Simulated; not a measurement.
input.yaml

```yaml
crystal:
  lattice:
    - [0.0, 2.4435361623, 2.4435361623]
    - [2.4435361623, 0.0, 2.4435361623]
    - [2.4435361623, 2.4435361623, 0.0]
  atoms:
    - { symbol: Cr, position: [0.125, 0.125, 0.125] }
    - { symbol: Cr, position: [0.875, 0.875, 0.875] }
hamiltonian:
  xc: pbe
  pseudopotentials:
    kind: paw
    paw:
      Cr: "pseudopotentials/Cr.paw"
basis:
  ecutwfc: 420
  fft_grid_basis: typed
kpoints:
  mp_grid: { grid: [12, 12, 12], shift: [0, 0, 0] }
magnetization:
  spin_polarized: false
scf:
  occupations: { method: fermi_dirac, width: 0.1 }
  lower_state_search: "off"
output:
  stress: true
```

and its output:

```
Engine: dft, x86_64-unknown-linux-gnu
Pseudopotentials: kind: paw
Pseudopotential: Cr, paw, valence charge 14, recommended cutoff 420 eV (normal) 
Functional definition: PBE
  parameter kappa = 0.804
  parameter beta = 0.06672455060314922
  exchange = pbe_x(kappa = kappa, mu = beta*pi^2/3)
  correlation = pbe_c(beta = beta)
Crystal: 2 atoms, lattice volume = 29.180 Å³
Basis set: ecut = 420 eV, 537 PW (Γ)
Bands: 18, of which v1, the nominal top of the filled ones, is band 14 counted from 1 (13 counted from 0)
Symmetry: 48 space group operations
Space group: Fd-3m (ITA 227), of the structure as read, at distance tolerance 3.1e-5 Å
k-points: 72 of 1728
Non-local potential: Cr, projectors of the file, l = 0: 3, l = 1: 2, l = 2: 3, l = 3: 1
PAW form: soft (Blöchl's): semilocal exchange-correlation on the pseudo side does not see the compensation charge
PAW one-centre angular grid: Cr, 590 points (default); XC on 64 Gauss nodes
Initial density: superposition of atomic densities (neutral atoms: chi_scale 0, normalization atom), corrected by the library's trained network
Initial wavefunctions: pseudopotential atomic-orbital guess
Functional: x = pbe(κ = 0.804, μ = 0.2195149727645171), c = pbe(β = 0.06672455060314922)
SCF iter   1: F=—  HF=-6751.019132 eV  |F-HF|=—  |Δ(HF+E_count)|=         —  Δρ=8.12e-3  dr2=1.28e-2  ethr=1.77e-3  ⟨swp⟩=3.1  Hψ=4944  notcnv=0
SCF iter   2: F=—  HF=-6751.019511 eV  |F-HF|=—  |Δ(HF+E_count)|=   3.79e-4  Δρ=4.27e-3  dr2=3.22e-3  ethr=4.59e-5  ⟨swp⟩=1.0  Hψ=1872  notcnv=0
SCF iter   3: F=—  HF=-6751.019825 eV  |F-HF|=—  |Δ(HF+E_count)|=   3.14e-4  Δρ=8.41e-4  dr2=1.37e-4  ethr=1.15e-5  ⟨swp⟩=2.0  Hψ=1461  notcnv=0
SCF iter   4: F=—  HF=-6751.019855 eV  |F-HF|=—  |Δ(HF+E_count)|=   2.93e-5  Δρ=2.69e-4  dr2=1.17e-5  ethr=4.89e-7  ⟨swp⟩=3.0  Hψ=2626  notcnv=0
SCF iter   5: F=—  HF=-6751.019854 eV  |F-HF|=—  |Δ(HF+E_count)|=   5.18e-7  Δρ=5.38e-5  dr2=6.49e-7  ethr=4.17e-8  ⟨swp⟩=2.0  Hψ=1666  notcnv=0
SCF iter   6: F=-6751.019855 eV  HF=-6751.019855 eV  |F-HF|=2.30e-8  |Δ(HF+E_count)|=   4.21e-7  Δρ=1.40e-5  dr2=5.08e-8  ethr=3.57e-10  ⟨swp⟩=4.0  Hψ=4038  notcnv=0
SCF 1 converged in 6 iterations: F = -6751.019855 eV  dr2 = 5.08e-8
SCF converged after 6 iterations
Free energy (F): -6751.019855 eV
Harris-Foulkes:  -6751.019855 eV  (|F-HF|=2.30e-8)
Internal energy: -6750.905225 eV  (E = F + TS)
E sigma→0 (E₀):  -6750.962540 eV
Entropy (-TS):   -0.114630 eV (-57.315 meV/atom)
Fermi energy:    14.347586 eV
--- Per-component energies (eV) ---
  E_band       = -408.505608
  E_kinetic    = 697.109960
  E_local      = -3235.588802  (includes V_loc(G=0)·N_el)
  E_nonlocal   = 172.444958
  E_hartree    = 1406.436582
  E_xc         = -278.146057
  E_vxc        = -354.788838  (∫ρ·V_xc dr)
  E_paw        = -2402.235706  (= ΣΔE_a)
  E_vpaw       = -500.560426  (= ΣTr[D̂ρ^β])
  E_aug_tail   = 0.000686  (compensation charges beyond the density's cutoff)
  E_ewald      = -3110.926846
  E_smearing   = -0.114630  (= −TS)
  E_closure    = -0.000000  (closes the sum)
  Σ components = -6751.019855   (vs F -6751.019855, Δ=0.00e0)
--- Stress (GPa, compression-positive) ---
       16.628214       0.000000       0.000000
        0.000000      16.628214      -0.000000
        0.000000       0.000000      16.628214
  P = ⅓ Tr σ = 16.6282 GPa (166.282 kbar)
```

Launched by

```sh
dft run input.yaml --threads 1 --pin off --max-ram 3584MiB --backend cpu --events-out ev --progress --plain --runs-dir out
```

On 1 thread of Intel(R) Xeon(R) Platinum 8259CL CPU @ 2.50GHz (Skylake/Cascade Lake) (shared host) this took about 3 s of wall time and 2.7 s of CPU time.
